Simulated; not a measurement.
# Pt(111) / 1 layer Al(111) / Pt(111): resistance against film thickness, part 2 of 3

Wanted: interface resistance and thickness dependence for Pt(111) / 1 layer Al(111) / Pt(111).

unnamed code; plane-wave DFT, PBEsol, PAW files; ballistic transport by layer matching (Landauer), zero bias; PAW set soft_1 (the session's first sound run).

So far. Step 2 (With 1 layer): The lead's potential steps by 9.2 meV from period to period, small in itself. The program estimates the junction's conductance to 2.9 % from the k-mesh, 0.7 % from the leads' distance from neutral and 5.3 % from their steps.

### 3. With 3 layers, k-mesh 15×15×1, film layers 3

The stack now holds 3 film layers; the k-mesh follows the cell, and the energies span -0.27 to 0.27 eV.

System of this step: Pt(111) / 3 layers Al(111) / Pt(111). The cell holds 12 atoms: 9 Pt and 3 Al. Its edges and angles: a = 2.773 Å, b = 2.773 Å, c = 27.848 Å, α = 90.0°, β = 90.0°, γ = 120.0°. It derives from Pt and Al. Regions: lead, 9 atoms (9 Pt); films, 3 atoms (3 Al). The structure is stacked along c, and the current runs across the ab planes.

input.yaml

```yaml
crystal:
  lattice:
    - [2.7731313745, 0.0, 0.0]
    - [-1.3865656872, 2.4016022183, 0.0]
    - [0.0, 0.0, 27.8479437189]
  atoms:
    - { symbol: Pt, position: [0.0, 0.0, 0.0406538506] }
    - { symbol: Pt, position: [0.3333333333, 0.6666666667, 0.1219615517] }
    - { symbol: Pt, position: [0.6666666667, 0.3333333333, 0.2032692529] }
    - { symbol: Pt, position: [0.0, 0.0, 0.284576954] }
    - { symbol: Al, position: [0.3333333333, 0.6666666667, 0.3699359196] }
    - { symbol: Al, position: [0.6666666667, 0.3333333333, 0.4593461494] }
    - { symbol: Al, position: [0.0, 0.0, 0.5487563793] }
    - { symbol: Pt, position: [0.3333333333, 0.6666666667, 0.6341153448] }
    - { symbol: Pt, position: [0.6666666667, 0.3333333333, 0.715423046] }
    - { symbol: Pt, position: [0.0, 0.0, 0.7967307471] }
    - { symbol: Pt, position: [0.3333333333, 0.6666666667, 0.8780384483] }
    - { symbol: Pt, position: [0.6666666667, 0.3333333333, 0.9593461494] }
kpoints:
  mp_grid: { grid: [15, 15, 1] }
hamiltonian:
  xc: pbesol
  pseudopotentials: { kind: paw, paw: { folder: soft_1 }, xc_functional: pbe }
scf:
  occupations: { method: fermi_dirac, width: 0.1 }
output:
  transmission:
    leads: [[0, 1]]
    kmesh: [30, 30]
    e_range: [-0.27, 0.27]
    de: 0.036
  write_potential: true
  write_density: true
  volumetric_format: npy
```

Run with:

```sh
$ dft run input.yaml --threads 4 --pin off --max-ram 8192MiB --backend cpu --events-out ev --progress --plain --runs-dir out
```

Numbers of over 12 decimals in the logs are rounded to 6 here.

Output:

```text
[...]
Crystal: 12 atoms, lattice volume = 185.466 Å³
Basis set: ecut = 420 eV, 3633 PW (Γ)
Bands: 103, of which v1, the nominal top of the filled ones, is band 86 counted from 1 (85 counted from 0)
Symmetry: 12 space group operations
[...]
k-points: 27 of 225
[...]
--- Transmission ---
  basis      : 61 plane waves across, 46 finite elements along
  points     : 91, standing for a mesh of 30 x 30
[...]
filled         : 17.3 meV over the level at which it is neutral
    channels       : 1.678889e0 a spin
[...]
slowest decay  : 0.0444 /Å at (0.3667, 0.2667)
  junction   : crystal 0 to crystal 0, -0.70 to 24.89 Å
    transmission   : 6.801756e-1 a spin
[...]
resistance     : 7.6440e-4 Ω µm² beyond half of each lead's own
[key lines of the parts left out:]
SCF converged after 10 iterations
Free energy (F): -113043.272767 eV
Fermi energy:    19.083668 eV
```

It took 62 s on 4 threads of INTEL XEON PLATINUM 8581C at 2.10GHz (Emerald Rapids), shared host; peak memory 0.91 GiB; 2.9 min of CPU time.

Numbers from this step:

```
free energy                                                                : -113043.2728 eV
energy at zero smearing                                                    : -113043.0326 eV
Fermi energy                                                               : 19.08 eV
step of the lead's potential                                               : 3.6 meV
ballistic conductance of the lead                                          : 2.02e15 S/m²
estimated errors of the lead's conductance                                 : 0, 2.8, 2.6 % (band edges, k-mesh, distance from neutral)
conductance of the junction                                                : 7.93e14 S/m²
junction conductance per cell                                              : 0.6818 G₀
estimated errors of the junction's conductance                             : 0.6, 0.1, 4.9, 4.2, 0.4 % (energy step, band edges, k-mesh, leads' steps, distance from neutral)
area resistance that the stack adds (contact term taken off, spin by spin) : 0.7644 fΩ m²
```

Per spin. The transmission, zone mean by energy, zero at the Fermi level:

```
energy (eV)  transmission, zone mean
     -0.270                    0.590
     -0.234                    0.595
     -0.198                    0.626
     -0.162                    0.647
     -0.126                    0.677
     -0.090                    0.681
     -0.054                    0.686
     -0.018                    0.690
      0.018                    0.680
      0.054                    0.667
      0.090                    0.656
      0.126                    0.621
      0.162                    0.602
      0.198                    0.589
      0.234                    0.558
      0.270                    0.555
```

The conductance of the junction is 7.9e14 S/m², 4.3 % under the 8.3e14 S/m² of the last finished run, within the error estimates, leads' steps apart, of 2.9 and 4.9 %.

### 4. With 5 layers, k-mesh 15×15×1, film layers 5

The stack now holds 5 film layers; the k-mesh follows the cell, and the energies span -0.27 to 0.27 eV.

System of this step: Pt(111) / 5 layers Al(111) / Pt(111). The cell holds 15 atoms: 10 Pt and 5 Al. Cell: a = 2.773 Å, b = 2.773 Å, c = 35.092 Å, α = 90.0°, β = 90.0°, γ = 120.0°. It derives from Pt and Al. Regions: lead, 10 atoms (10 Pt); films, 5 atoms (5 Al). The structure is stacked along c, and the current runs across the ab planes.

input.yaml, the sections that differ from step 3:

```yaml
crystal:
  lattice:
    - [2.7731313745, 0.0, 0.0]
    - [-1.3865656872, 2.4016022183, 0.0]
    - [0.0, 0.0, 35.091978103]
  atoms:
    - { symbol: Pt, position: [0.0, 0.0, 0.0322616793] }
    - { symbol: Pt, position: [0.3333333333, 0.6666666667, 0.0967850378] }
    - { symbol: Pt, position: [0.6666666667, 0.3333333333, 0.1613083964] }
    - { symbol: Pt, position: [0.0, 0.0, 0.225831755] }
    - { symbol: Al, position: [0.3333333333, 0.6666666667, 0.2935700757] }
    - { symbol: Al, position: [0.6666666667, 0.3333333333, 0.3645233586] }
    - { symbol: Al, position: [0.0, 0.0, 0.4354766414] }
    - { symbol: Al, position: [0.3333333333, 0.6666666667, 0.5064299243] }
    - { symbol: Al, position: [0.6666666667, 0.3333333333, 0.5773832072] }
    - { symbol: Pt, position: [0.0, 0.0, 0.6451215279] }
    - { symbol: Pt, position: [0.3333333333, 0.6666666667, 0.7096448865] }
    - { symbol: Pt, position: [0.6666666667, 0.3333333333, 0.774168245] }
    - { symbol: Pt, position: [0.0, 0.0, 0.8386916036] }
    - { symbol: Pt, position: [0.3333333333, 0.6666666667, 0.9032149622] }
    - { symbol: Pt, position: [0.6666666667, 0.3333333333, 0.9677383207] }
# kpoints, hamiltonian, scf, output: as in step 3
```

Output:

```text
[...]
Crystal: 15 atoms, lattice volume = 233.711 Å³
Basis set: ecut = 420 eV, 4581 PW (Γ)
Bands: 117, of which v1, the nominal top of the filled ones, is band 98 counted from 1 (97 counted from 0)
Symmetry: 12 space group operations
[...]
k-points: 27 of 225
[...]
--- Transmission ---
  basis      : 61 plane waves across, 57 finite elements along
  points     : 91, standing for a mesh of 30 x 30
[...]
filled         : 18.4 meV over the level at which it is neutral
    channels       : 1.652222e0 a spin
[...]
slowest decay  : 0.0471 /Å at (0.3667, 0.2667)
  junction   : crystal 0 to crystal 0, -1.57 to 31.26 Å
    transmission   : 7.221051e-1 a spin
[...]
resistance     : 7.0504e-4 Ω µm² beyond half of each lead's own
[key lines of the parts left out:]
SCF converged after 10 iterations
Free energy (F): -126477.732022 eV
Fermi energy:    17.743663 eV
```

It took 65 s on 4 threads; peak memory 1.1 GiB; 3.5 min of CPU time.

Numbers from this step:

| Quantity | Value |
| --- | --- |
| free energy | -126477.7320 eV |
| energy at zero smearing | -126477.4448 eV |
| Fermi energy | 17.74 eV |
| step of the lead's potential | 0.8 meV |
| ballistic conductance of the lead | 2.01e15 S/m² |
| estimated errors of the lead's conductance | 0, 2.8, 2.8 % (band edges, k-mesh, distance from neutral) |
| lead conductance per cell | 1.729 G₀ |
| conductance of the junction | 8.32e14 S/m² |
| junction conductance per cell | 0.7149 G₀ |
| estimated errors of the junction's conductance | 0.2, 1.3, 6.9, 0.5, 1.7 % (energy step, band edges, k-mesh, leads' steps, distance from neutral) |
| area resistance that the stack adds (contact term taken off, spin by spin) | 0.7050 fΩ m² |

Per spin. Transmission, zone mean against energy, zero at the Fermi level:

```
energy (eV)  transmission, zone mean
     -0.270                    0.695
     -0.234                    0.704
     -0.198                    0.732
     -0.162                    0.727
     -0.126                    0.749
     -0.090                    0.749
     -0.054                    0.747
     -0.018                    0.739
      0.018                    0.722
      0.054                    0.652
      0.090                    0.617
      0.126                    0.614
      0.162                    0.593
      0.198                    0.593
      0.234                    0.616
      0.270                    0.602
```

The conductance of the junction is 8.3e14 S/m², 4.9 % over the 7.9e14 S/m² of the last finished run, within the error estimates, leads' steps apart, of 4.9 and 6.9 %.

### 5. With 7 layers, k-mesh 15×15×1, film layers 7

The stack now holds 7 film layers; the k-mesh follows the cell, and the energies span -0.27 to 0.27 eV.

System of this step: Pt(111) / 7 layers Al(111) / Pt(111). The cell holds 15 atoms: 8 Pt and 7 Al. Cell: a = 2.773 Å, b = 2.773 Å, c = 35.543 Å, α = 90.0°, β = 90.0°, γ = 120.0°. It derives from Pt and Al. Regions: lead, 8 atoms (8 Pt); films, 7 atoms (7 Al). The structure is stacked along c, and the current runs across the ab planes.

input.yaml, the sections that differ from step 4:

```yaml
crystal:
  lattice:
    - [2.7731313745, 0.0, 0.0]
    - [-1.3865656872, 2.4016022183, 0.0]
    - [0.0, 0.0, 35.5432556299]
  atoms:
    - { symbol: Pt, position: [0.0, 0.0, 0.0318520665] }
    - { symbol: Pt, position: [0.3333333333, 0.6666666667, 0.0955561996] }
    - { symbol: Pt, position: [0.6666666667, 0.3333333333, 0.1592603326] }
    - { symbol: Pt, position: [0.0, 0.0, 0.2229644657] }
    - { symbol: Al, position: [0.3333333333, 0.6666666667, 0.2898427419] }
    - { symbol: Al, position: [0.6666666667, 0.3333333333, 0.3598951613] }
    - { symbol: Al, position: [0.0, 0.0, 0.4299475806] }
    - { symbol: Al, position: [0.3333333333, 0.6666666667, 0.5] }
    - { symbol: Al, position: [0.6666666667, 0.3333333333, 0.5700524194] }
    - { symbol: Al, position: [0.0, 0.0, 0.6401048387] }
    - { symbol: Al, position: [0.3333333333, 0.6666666667, 0.7101572581] }
    - { symbol: Pt, position: [0.6666666667, 0.3333333333, 0.7770355343] }
    - { symbol: Pt, position: [0.0, 0.0, 0.8407396674] }
    - { symbol: Pt, position: [0.3333333333, 0.6666666667, 0.9044438004] }
    - { symbol: Pt, position: [0.6666666667, 0.3333333333, 0.9681479335] }
# kpoints, hamiltonian, scf, output: as in step 4
```

Output:

```text
[...]
Crystal: 15 atoms, lattice volume = 236.717 Å³
Basis set: ecut = 420 eV, 4655 PW (Γ)
Bands: 99, of which v1, the nominal top of the filled ones, is band 83 counted from 1 (82 counted from 0)
Symmetry: 12 space group operations
[...]
k-points: 27 of 225
[...]
--- Transmission ---
  basis      : 61 plane waves across, 55 finite elements along
  points     : 91, standing for a mesh of 30 x 30
[...]
filled         : 19.0 meV over the level at which it is neutral
    channels       : 1.638889e0 a spin
[...]
slowest decay  : 0.0487 /Å at (0.3667, 0.2667)
  junction   : crystal 0 to crystal 0, 0.70 to 33.98 Å
    transmission   : 6.661687e-1 a spin
[...]
resistance     : 7.7211e-4 Ω µm² beyond half of each lead's own
[key lines of the parts left out:]
SCF converged after 11 iterations
Free energy (F): -102755.980708 eV
Fermi energy:    15.658575 eV
```

Wall time 61 s (4 threads); peak memory 1.1 GiB; 3.3 min of CPU time.

This step gave:

- free energy: -102755.9807 eV
- energy at zero smearing: -102755.7391 eV
- Fermi energy: 15.66 eV
- step of the lead's potential: 11.1 meV
- estimated errors of the lead's conductance: 0, 2.8, 2.9 % (band edges, k-mesh, distance from neutral)
- lead conductance per cell: 1.727 G₀
- conductance of the junction: 7.88e14 S/m²
- junction conductance per cell: 0.6770 G₀
- estimated errors of the junction's conductance: 0.9, 1, 5.8, 8.7, 1.2 % (energy step, band edges, k-mesh, leads' steps, distance from neutral)
- area resistance that the stack adds (contact term taken off, spin by spin): 0.7721 fΩ m²

Per spin. The transmission, zone mean by energy, zero at the Fermi level:

```
energy (eV)  transmission, zone mean
     -0.270                    0.666
     -0.234                    0.682
     -0.198                    0.695
     -0.162                    0.694
     -0.126                    0.684
     -0.090                    0.681
     -0.054                    0.700
     -0.018                    0.706
      0.018                    0.666
      0.054                    0.630
      0.090                    0.626
      0.126                    0.644
      0.162                    0.618
      0.198                    0.622
      0.234                    0.614
      0.270                    0.636
```

The conductance of the junction is 7.9e14 S/m², 5.3 % under the 8.3e14 S/m² of the last finished run, within the error estimates, leads' steps apart, of 6.9 and 5.8 %.

### 6. With 9 layers, k-mesh 15×15×1, film layers 9

The stack now holds 9 film layers; the k-mesh follows the cell, and the energies span -0.27 to 0.27 eV.

System of this step: Pt(111) / 9 layers Al(111) / Pt(111). The cell holds 18 atoms: 9 Pt and 9 Al. Cell: a = 2.773 Å, b = 2.773 Å, c = 42.787 Å, α = 90.0°, β = 90.0°, γ = 120.0°. It derives from Pt and Al. Regions: lead, 9 atoms (9 Pt); films, 9 atoms (9 Al). The structure is stacked along c, and the current runs across the ab planes.

input.yaml, the sections that differ from step 5:

```yaml
crystal:
  lattice:
    - [2.7731313745, 0.0, 0.0]
    - [-1.3865656872, 2.4016022183, 0.0]
    - [0.0, 0.0, 42.787290014]
  atoms:
    - { symbol: Pt, position: [0.0, 0.0, 0.0264594028] }
    - { symbol: Pt, position: [0.3333333333, 0.6666666667, 0.0793782085] }
    - { symbol: Pt, position: [0.6666666667, 0.3333333333, 0.1322970142] }
    - { symbol: Pt, position: [0.0, 0.0, 0.1852158199] }
    - { symbol: Al, position: [0.3333333333, 0.6666666667, 0.2407713754] }
    - { symbol: Al, position: [0.6666666667, 0.3333333333, 0.2989636809] }
    - { symbol: Al, position: [0.0, 0.0, 0.3571559863] }
    - { symbol: Al, position: [0.3333333333, 0.6666666667, 0.4153482917] }
    - { symbol: Al, position: [0.6666666667, 0.3333333333, 0.4735405972] }
    - { symbol: Al, position: [0.0, 0.0, 0.5317329026] }
    - { symbol: Al, position: [0.3333333333, 0.6666666667, 0.589925208] }
    - { symbol: Al, position: [0.6666666667, 0.3333333333, 0.6481175135] }
    - { symbol: Al, position: [0.0, 0.0, 0.7063098189] }
    - { symbol: Pt, position: [0.3333333333, 0.6666666667, 0.7618653745] }
    - { symbol: Pt, position: [0.6666666667, 0.3333333333, 0.8147841801] }
    - { symbol: Pt, position: [0.0, 0.0, 0.8677029858] }
    - { symbol: Pt, position: [0.3333333333, 0.6666666667, 0.9206217915] }
    - { symbol: Pt, position: [0.6666666667, 0.3333333333, 0.9735405972] }
# kpoints, hamiltonian, scf, output: as in step 5
```

Output:

```text
[...]
Crystal: 18 atoms, lattice volume = 284.962 Å³
Basis set: ecut = 420 eV, 5603 PW (Γ)
Bands: 114, of which v1, the nominal top of the filled ones, is band 95 counted from 1 (94 counted from 0)
Symmetry: 12 space group operations
[...]
k-points: 27 of 225
[...]
--- Transmission ---
  basis      : 61 plane waves across, 65 finite elements along
  points     : 91, standing for a mesh of 30 x 30
[...]
filled         : 19.4 meV over the level at which it is neutral
    channels       : 1.638889e0 a spin
[...]
slowest decay  : 0.0489 /Å at (0.3667, 0.2667)
  junction   : crystal 0 to crystal 0, -0.70 to 39.83 Å
    transmission   : 5.994448e-1 a spin
[...]
resistance     : 8.9319e-4 Ω µm² beyond half of each lead's own
[key lines of the parts left out:]
SCF converged after 11 iterations
Free energy (F): -116190.463798 eV
Fermi energy:    15.143154 eV
```

Elapsed: 74 s, on 4 threads; peak memory 1.3 GiB; 4 min of CPU time.

This step gave:

```
free energy                                                                : -116190.4638 eV
energy at zero smearing                                                    : -116190.1825 eV
Fermi energy                                                               : 15.14 eV
step of the lead's potential                                               : 4.2 meV
estimated errors of the lead's conductance                                 : 0, 2.8, 3 % (band edges, k-mesh, distance from neutral)
conductance of the junction                                                : 7.19e14 S/m²
junction conductance per cell                                              : 0.6179 G₀
estimated errors of the junction's conductance                             : 0.3, 1.5, 4.9, 3.4, 1.8 % (energy step, band edges, k-mesh, leads' steps, distance from neutral)
area resistance that the stack adds (contact term taken off, spin by spin) : 0.8932 fΩ m²
```

Per spin. Transmission, zone mean against energy, zero at the Fermi level:

```
energy (eV)  transmission, zone mean
     -0.270                    0.652
     -0.234                    0.690
     -0.198                    0.651
     -0.162                    0.655
     -0.126                    0.665
     -0.090                    0.664
     -0.054                    0.660
     -0.018                    0.627
      0.018                    0.599
      0.054                    0.584
      0.090                    0.591
      0.126                    0.619
      0.162                    0.631
      0.198                    0.624
      0.234                    0.595
      0.270                    0.596
```

The conductance of the junction is 7.2e14 S/m², 8.7 % under the 7.9e14 S/m² of the last finished run, no more than the error estimates, leads' steps apart, of 5.8 and 4.9 % together.

(Part 2 of 3 ends here.)

[Logs are printed without paths, hosts, clocks, repeated set-up lines and the standing remarks that a program may print on its own settings, such as how far it seeks lower states.]

[Hosts, paths, dates, database ids (printed as entryN), source tags and the programs' standing remarks are cut or masked in the printed files.]
